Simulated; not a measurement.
The calculation used DFT PBE, scalar-relativistic, plane waves, PAW. Settings of the last relaxation (6-atom cell): 420 eV, 8×8×8 k points, Gaussian smearing of 0.02 eV, no spin polarisation.

Energies over the elements count from the elements' standard structures at the same level, with no fitted energy shifts.

Q: Suggest a trial structure for a tetragonal semiconductor with formula MgCd₂Te₃, with a gap near 1.1 eV, a formation energy near −0.60 eV/atom and about 36 Å³ per atom, in a cell of 6 atoms. Its symmetry should be I-4m2 (No. 119).

A: MgCd₂Te₃, space group I-4m2 (No. 119). Mg has 4 Te at 2.82 Å; Cd is surrounded by 4 Te at 2.86–2.87 Å; around Te on a site of symmetry 2mm lie 2 Mg at 2.82 Å and 2 Cd at 2.87 Å; Te on a site of symmetry -4m2 is surrounded by 4 Cd at 2.86 Å.

```yaml
crystal:
  lattice:
    - [-2.33040, 2.33040, 9.84085]
    - [2.33040, -2.33040, 9.84085]
    - [2.33040, 2.33040, -9.84085]
  atoms:
    - { symbol: Mg, position: [0.00000, 0.00000, 0.00000] }
    - { symbol: Cd, position: [0.33437, 0.33437, 0.00000] }
    - { symbol: Cd, position: [0.66563, 0.66563, 0.00000] }
    - { symbol: Te, position: [0.91918, 0.41918, 0.50000] }
    - { symbol: Te, position: [0.58082, 0.08082, 0.50000] }
    - { symbol: Te, position: [0.25000, 0.75000, 0.50000] }
```

| Property | Result |
| --- | --- |
| Volume per atom | 35.63 Å³ |
| Density | 4.91 g/cm³ |
| Formation energy | −0.602 eV/atom |
| Gap on the 8×8×8 mesh of the 6-atom cell | 1.10 eV |

The structure comes from a proposed guess, relaxed at this level; another structure or a mixture of phases may lie lower. Other answers may fit too; this one was computed.

Spin–orbit coupling, which can matter for Te, is left out. Kohn–Sham gaps at this level usually fall short of measured ones. The missing spin–orbit coupling can work the other way here. The reference form of Te is held partly by dispersion forces, which this level lacks. A later test with randomly moved atoms came back to the same energy, though modes that don't fit the test's cell weren't probed.

Of two of the runs behind this (PBE cell relaxation; inputs of 6 atoms), the shorter needed 63 s of wall time and the longer 3 min, on one thread of Intel Xeon 6975P-C (Granite Rapids). Launch command: `dft run input.yaml --threads 1 --pin off --max-ram 2560MiB --backend cpu --events-out ev --progress --plain --runs-dir out`. The hosts were shared, so the times are rough. The program was a development build.
